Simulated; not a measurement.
**GdAg: Gd vacancy**

All numbers are calculated (PBEsol, collinear spin, no spin-orbit coupling; PAW set soft_2, 420 eV, k-mesh 4×4×4), not measured.

The relaxed host crystal (no gap at this level of theory):

```
Gd Ag
1.0
     3.60859    0.00000    0.00000
     0.00000    3.60859    0.00000
     0.00000    0.00000    3.60859
Gd Ag
1 1
Direct
  0.00000 0.00000 0.00000
  0.50000 0.50000 0.50000
```

Supercell of 16 atoms, rows of the matrix [[0,0,-2],[2,0,-1],[0,-2,-1]] times the cell vectors; Gd vacancy at (0.000, 0.000, 0.000) in fractions of the cell above. Atoms are relaxed at the host's cell, from a start shaken by 0.03 Å near the defect. The cell loses 1 of its 8 Gd, so this is a heavily defective crystal.

Nearest atoms to the empty Gd site: in the perfect crystal Ag 3.12 Å, Ag 3.12 Å, Ag 3.12 Å, Ag 3.12 Å, Ag 3.12 Å, Ag 3.12 Å, Ag 3.12 Å, Ag 3.12 Å; relaxed Gd 3.16 Å, Ag 3.17 Å, Gd 3.19 Å, Ag 3.19 Å, Ag 3.30 Å, Ag 3.31 Å, Ag 3.31 Å, Ag 3.33 Å.

```tsv
charge	moment of the cell (μB)	gap of the cell on the mesh (eV)
0	50.64	0.00
```

At charge 0 the unpaired electrons sit on atoms with moments (μB): 7 Gd of 6.95 to 7.01.

No formation energy is given, since most atoms moved, so the host may distort by itself.

Relaxed cell at charge 0:

```
GdAg V_Gd charge 0
1.0
     0.0000    0.0000   -7.2172
     7.2172    0.0000   -3.6086
     0.0000   -7.2172   -3.6086
Gd Ag
7 8
Direct
  0.7526 0.4874 0.0105
  0.0284 0.5034 0.4383
  0.4818 0.5038 0.5307
  0.0194 0.9665 0.9933
  0.4729 0.0585 0.9942
  0.2498 0.9939 0.5036
  0.7495 0.9857 0.5115
  0.5342 0.2283 0.2683
  0.9688 0.2275 0.2695
  0.2237 0.2577 0.7283
  0.7876 0.2592 0.7297
  0.2788 0.7682 0.2387
  0.7127 0.7694 0.2400
  0.5321 0.7371 0.7595
  0.9692 0.7392 0.7577
```

Caveats: Gd without a U keeps its half-filled shell, but its 4f levels lie too near the Fermi level; open f or d shells may hold a state above the lowest; most atoms moved far, the host may distort by itself; small supercell, so energies and levels can be off by tenths of an eV; one random start near the defect, so other minima are possible.

Wall time of the runs, where recorded: PBEsol cell relaxation (2 atoms), 3.5 s; PBEsol single point (16 atoms), 19 s; PBEsol relaxation (15 atoms), 16 min. They ran on 8 threads of Intel Xeon 6975P-C (Granite Rapids). Launch command: `dft run input.yaml --threads 8 --pin off --max-ram 14336MiB --backend cpu --events-out ev --progress --plain --runs-dir out`. This isn't a like-for-like benchmark. The machines were shared with other jobs. The program was a development build.
